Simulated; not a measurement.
**Equation of state of titanium, fcc**

Theory: DFT, revPBE, plane waves (420 eV) with PAW, scalar-relativistic. (PAW data from PBE, frozen cores regenerated.)

The cell is scaled uniformly from the relaxed one, with fractional coordinates and shape fixed. Energies are extrapolated to zero smearing, pressures are those at the given smearing. Magnetic state: spin not included.

```csv
V (Å³/atom),E − E₀ (meV/atom),P (GPa)
15.673,95.0,16.26
16.385,38.7,9.85
17.098,8.4,4.49
17.810,0.0,0.01
18.523,9.9,-3.73
19.235,34.9,-6.85
19.948,72.6,-9.44
```

Q: Fit a third-order Birch-Murnaghan equation.

A: V₀ = 17.76 Å³/atom, B₀ = 103 GPa, B₀′ = 3.5.

Cost: 7 timed runs behind this (revPBE equation of state) needed 0.63 to 0.98 s of wall time each (median 0.71 s), on 2 threads (processor not recorded). The program was a development build.
